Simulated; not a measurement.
# Slab of bcc Cr (110), 3 layers

The slab is cut from the bcc crystal, the stable phase, as relaxed on PAW files (11.33 Å³/atom), with 16 Å of vacuum and a dipole correction:

```
Cr
1.0
     2.45040    0.00000    0.00000
    -0.81680    2.31025    0.00000
     0.00000    0.00000   20.00150
Cr
3
Direct
  0.00000 0.00000 0.39997
  0.50000 0.50000 0.50000
  0.00000 0.00000 0.60003
```

All numbers are r²SCAN results (scalar-relativistic) from the program, with a Γ-centred 16×16×1 k mesh, Fermi–Dirac smearing of 0.08 eV, spin-polarised from start moments Cr1 2, Cr2 2, Cr3 2 μB. Methods: LAPW: all electrons, basis error target 1 meV/atom; PAW: frozen-core files, cutoff 500 eV.

The bulk energy comes from a cell in the slab's orientation on a 16×16×9 mesh. The surface energy is (E(slab) − N·E(bulk))/2A at zero smearing, the mean of both faces; thin slabs carry quantum-size effects.

Antiferromagnetic order, which Cr and Mn prefer near zero pressure, wasn't tried. The start moments died away, and the runs ended non-magnetic. The PAW files were made under PBE. The cell is 1×1, so reconstructions are forbidden, and in slabs of four or five layers the relaxations can be far larger than at a real surface.

As cut, the LAPW slab lies 2.633 eV above 3 atoms of bulk. What surface energy is that?

Over two faces of 5.66 Å² it is 232.5 meV/Å², and times 16.02 J/m² per eV/Å² that gives γ = 3.726 J/m².

```tsv
method	γ as cut (J/m²)	γ relaxed (J/m²)	Φ as cut (eV)	Φ relaxed (eV)
LAPW	3.726	3.678	5.00	4.97
```

How do the spacings between the planes relax?

From the bottom face up: d12 -3.3 % of 2.001 Å, d23 -3.3 % of 2.001 Å.

What changes if the vacuum is set to 11 Å?

LAPW then gives: no gap, work function 4.97 eV; PAW: no gap, work function 4.97 eV. The program warns that the vacuum is too thin.

What changes if the images along the normal are cut off in place of the dipole correction?

LAPW then gives: no gap, work function 4.97 eV; PAW: no gap, work function 4.97 eV.

Cost: 10 timed runs behind this (inputs of 2 to 3 atoms) took 27 s to 3.7 min of wall time each (median 2.3 min), on 2 threads of AMD EPYC 9R45 (Zen 5). Launch command: `dft run input.yaml --threads 2 --pin off --max-ram 6144MiB --backend cpu --events-out ev --progress --plain --runs-dir out`. The hosts were shared, and the program was a development build.
